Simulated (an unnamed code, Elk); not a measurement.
Core holes on Au in elemental Au

```yaml
crystal:
  lattice:
    - [4.15654, 0.00000, 0.00000]
    - [0.00000, 4.15654, 0.00000]
    - [0.00000, 0.00000, 4.15654]
  atoms:
    - { symbol: Au, position: [0.00000, 0.00000, 0.00000] }
    - { symbol: Au, position: [0.50000, 0.50000, 0.00000] }
    - { symbol: Au, position: [0.50000, 0.00000, 0.50000] }
    - { symbol: Au, position: [0.00000, 0.50000, 0.50000] }
```

The cell is held at a set volume and isn't relaxed, so it needn't be at zero pressure.

Computed with Elk 11.2.3 (with local patches); functional PBE, scalar-relativistic. Settings: a Γ-centred 6×6×6 k mesh, Fermi–Dirac smearing of 0.082 eV, R·Kmax = 7, lmax = 8, sphere radii Au 2.63 bohr, no spin polarisation. Methods: all-electron APW+lo with Dirac cores.

Spin–orbit coupling is left out of the bands (the Dirac cores keep it), which matters for the heavy atoms. Elk's basis wasn't converged run by run.

Part or all of an electron is taken from a core state of atom 1 (Au) and put into the lowest empty bands, so the cell stays neutral. The hole repeats at 4.2 Å and is shared by both spins, which makes its energy higher than that of a spin-polarised hole, most of all for deep s shells.

```tsv
hole	ground-state level below the Fermi level (eV)	ΔE per electron (eV)	level below the new Fermi level (eV)	valence charge drawn into the sphere (e)
0.50 in 3d5/2	2162.74	2177.52	2193.45	0.438
1.00 in 3d5/2	2162.74	2193.13	2225.02	?
```

(1) Give the missing entry: row "1.00 in 3d5/2", column "valence charge drawn into the sphere (e)".

(2) Which two entries should agree by Slater's transition-state argument, and do they?

(3) What does the unnamed code give on PAW files with a hole dataset, in the same cell and mesh (cutoff 420 eV, files made under PBE, valence without spin)?

Results:

(1) 0.832.

(2) The level at half a hole and the energy of the whole hole: 2193.45 against 2193.13 eV, a difference of 0.32 eV. The whole hole costs 30.4 eV more than the depth of the ground-state level.

(3) 3d 2226.79 eV. For p, d and f shells these are weighted means of the spin–orbit lines, which lie above the line of higher j. The two programs treat the hole's spin and the core's relativity in different ways, so their absolute values needn't agree.

Wall time of the runs with 4 atoms in the input: unnamed code, 5.2 s. They ran on one thread of Intel Xeon Platinum 8488C (Sapphire Rapids). The hosts were shared, so the times are rough. The unnamed code was a development build.
